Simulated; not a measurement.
Notes on Ag

```
Ag
1.0
     4.62384    0.72580    1.99816
    -1.60749    0.96556    2.04488
     0.05416   -1.69521    1.98121
Ag
2
Direct
  0.96090 0.91274 0.07129
  0.52329 0.51945 0.99300
```

Level: revPBE, no spin polarisation; 420 eV; 4×7×8 (shifted by 0, 0, 0.5 steps) mesh; fermi-dirac occupations (width 0.0442 eV); the program, fixed geometry.

Task: Is there a gap?

Result: It is a metal, with about 0.51 states/eV a cell as the mean within 0.25 eV of the Fermi level.

Task: What does the stress say?

Result: The pressure is 30.5 GPa (compression positive), so with the atoms held at these fractions the cell would first expand; the forces are large, so a full relaxation may end otherwise. The principal stresses 7.6, 31.0, 52.9 GPa differ, so its shape would change too.

Task: Which atom feels the largest force, and which way?

Result: The largest is on Ag1 (and as large on other atoms): 4.06 eV/Å, components (2.67, 1.73, 2.52). It makes 165° with the line to a nearest neighbour, Ag2 at 2.37 Å, pointing away from it.

Task: Describe some of the short contacts.

Result: Ag–Ag at 2.37 Å: least valence density 0.57 e/Å³ and ELF 0.18 there. These are pseudo-fields; inside the PAW spheres they differ from the all-electron ones.

Origin: a known structure type with other elements, at an estimated volume, so it need not be a known compound. Caveats: the k mesh is coarse if the cell is a metal; atoms or cell far from equilibrium; forces of this functional can be a tenth off on these datasets.

Timing: the run behind this (2 atoms in its input) took 9 s of wall time on 2 threads (processor not recorded). The program was a development build.
